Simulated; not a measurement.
Na$_{2}$Te: computed DOS

```yaml
crystal:
  lattice:
    - [0.00000, 3.66439, 3.66439]
    - [3.66439, 0.00000, 3.66439]
    - [3.66439, 3.66439, 0.00000]
  atoms:
    - { symbol: Te, position: [0.00000, 0.00000, 0.00000] }
    - { symbol: Na, position: [0.25000, 0.25000, 0.25000] }
    - { symbol: Na, position: [0.75000, 0.75000, 0.75000] }
```

The cell was built from the fluorite type and relaxed in the same program, and has space group Fm-3m; it needn't be a known or the stable phase.

No spin–orbit coupling, which matters for the heavy atoms here.

All numbers below come from DFT, PBE, all-electron LAPW, scalar-relativistic.

The runs use a Γ-centred 9×9×9 k mesh, Fermi–Dirac smearing of 0.03 eV, basis error target 1 meV/atom, no spin polarisation.

Q: Which of the resolved shells contributes most in the top eV of the valence band?

A: Te 5p, with 94 % of all states there; Na 3s follows with 4 %.

Q: Tabulate the density of states.

A: States per eV and cell, averaged over 0.6 eV, from -9.3 to 4.9 eV, with energies (bin centres) from the valence-band top; empty bins are left out. The partial columns, the largest 3 alone, are projections on Löwdin-orthogonalised atomic shells (those that the program's projection atoms carry: the occupied ones and, for some elements, an empty d or f shell; other empty shells have no column), summed over atoms of an element. Weights on diffuse s and p shells depend on that basis and aren't pure angular character.
```csv
E (eV),total,Te 5p,Na 3s,Te 5s
-9.1,3.33,0.00,0.33,2.99
-1.9,0.14,0.10,0.04,0.00
-1.3,3.06,2.29,0.70,0.04
-0.7,3.45,3.11,0.26,0.02
-0.1,3.36,3.26,0.03,0.00
2.3,0.03,0.00,0.02,0.01
2.9,0.16,0.03,0.09,0.03
3.5,1.32,0.13,0.56,0.10
4.1,1.89,0.13,0.74,0.07
4.7,1.92,0.13,0.99,0.02
```

Run time: the run behind this (3 atoms in its input) took 20 s (wall time) on one thread of Arm Neoverse V1, with a peak memory of 0.31 GiB. The command was `dft run input.yaml --threads 1 --pin off --max-ram 3072MiB --backend cpu --events-out ev --progress --plain --runs-dir out`. The host was shared, and the program was a development build.
